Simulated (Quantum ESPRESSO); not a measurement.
This Quantum ESPRESSO 7.5 run on CeTe needs a look.

File pw.in:

```
&CONTROL
  calculation = 'scf'
  prefix = 'pwscf'
  outdir = './tmp'
  pseudo_dir = './pseudo'
  tprnfor = .true.
  disk_io = 'nowf'
/
&SYSTEM
  ibrav = 0
  nat = 2
  ntyp = 2
  ecutwfc = 55
  ecutrho = 440
  nbnd = 18
  input_dft = 'pz'
  occupations = 'smearing'
  smearing = 'gaussian'
  degauss = 0.00367493
  nosym = .true.
/
&ELECTRONS
  conv_thr = 5d-07
  electron_maxstep = 75
  mixing_beta = 2
  mixing_ndim = 1
/
ATOMIC_SPECIES
Ce   140.1160 Ce.paw.z_12.atompaw.wentzcovitch.v1.2.upf
Te   127.6000 Te_pbe_v1.uspp.F.UPF
CELL_PARAMETERS angstrom
   0.0000000000    3.4744900000    3.4744900000
   3.4744900000    0.0000000000    3.4744900000
   3.4744900000    3.4744900000    0.0000000000
ATOMIC_POSITIONS crystal
Ce     0.0000000000    0.0000000000    0.0000000000
Te     0.2500000000    0.2500000000    0.2500000000
K_POINTS automatic
2 2 2 0 0 0
HUBBARD {ortho-atomic}
U Ce-4f 3.0
```

Potentials or basis: SSSP 1.3 efficiency PBE.

Command:

```bash
$ OMP_NUM_THREADS=1 pw.x -in pw.in > pw.out
```

pw.out:

```text
This program is part of the open-source Quantum ESPRESSO suite
     for quantum simulation of materials; please cite
         "P. Giannozzi et al., J. Phys.:Condens. Matter 21 395502 (2009);
         "P. Giannozzi et al., J. Phys.:Condens. Matter 29 465901 (2017);
         "P. Giannozzi et al., J. Chem. Phys. 152 154105 (2020);
     in publications or presentations arising from this work. More details at

     file Ce.paw.z_12.atompaw.wentzcovitch.v1.2.upf: wavefunction(s)  6S 0P 5D 0D 4F 0F renormalized

     IMPORTANT: XC functional enforced from input :
     Exchange-correlation= PZ
                           (   1   1   0   0   0   0   0)
     Any further DFT definition will be discarded
     Please, verify this is what you really want

     G-vector sticks info
     --------------------
     sticks:   dense  smooth     PW     G-vecs:    dense   smooth      PW
     Sum        2587    1285    367                87843    30923    4693

     Using Slab Decomposition

     bravais-lattice index     =            0
[... 121 lines left out ...]

     Starting wfcs are   36 randomized atomic wfcs

     Self-consistent Calculation

     iteration #  1     ecut=    55.00 Ry     beta= 2.00
     Davidson diagonalization with overlap
     ethr =  1.00E-02,  avg # of iterations =  3.4

     =================== HUBBARD OCCUPATIONS ===================
     ------------------------ ATOM    1 ------------------------
     Tr[ns(  1)] =   4.25966
     eigenvalues:
       0.005  0.005  0.019  0.128  0.216  0.836  0.921
     eigenvectors (columns):
       0.365  0.448  0.381 -0.005 -0.279  0.231 -0.625
      -0.174  0.192 -0.722  0.095 -0.202 -0.390 -0.458
      -0.051 -0.521  0.429 -0.159 -0.200 -0.629 -0.284
       0.798 -0.394 -0.269  0.208  0.282 -0.013 -0.113
       0.350  0.418  0.096  0.257 -0.321 -0.506  0.518
       0.016  0.400  0.124 -0.271  0.773 -0.376 -0.111
       0.273  0.018 -0.231 -0.885 -0.248  0.035  0.163
     occupation matrix ns (before diag.):
       0.425  0.195  0.056  0.044 -0.374 -0.053 -0.073
       0.195  0.341  0.325  0.045 -0.037  0.131 -0.077
       0.056  0.325  0.422  0.019  0.139  0.199 -0.034
       0.044  0.045  0.019  0.040 -0.061  0.054 -0.054
      -0.374 -0.037  0.139 -0.061  0.493  0.045  0.051
      -0.053  0.131  0.199  0.054  0.045  0.269 -0.039
      -0.073 -0.077 -0.034 -0.054  0.051 -0.039  0.140

     Number of occupied Hubbard levels =    4.2597

     negative rho (up, down):  2.903E-01 0.000E+00

     total energy              =    -485.01448917 Ry
     estimated scf accuracy    <       7.09345416 Ry
[... 286 lines left out ...]
     total energy              =    -796.24624273 Ry
     estimated scf accuracy    <    1204.05266446 Ry

     iteration # 33     ecut=    55.00 Ry     beta= 2.00
     Davidson diagonalization with overlap
```

Diagnose the run.

The run was cut off at its time limit. The input holds a flaw that was put in on purpose: mixing far too strong (mixing_beta = 2; mixing_ndim = 1).

Cost: the LDA+U single point behind this (2 atoms in its input) was stopped at its time limit after 3.3 min of wall time on one thread of Intel Xeon Platinum 8375C (Ice Lake). The host was shared with other jobs.
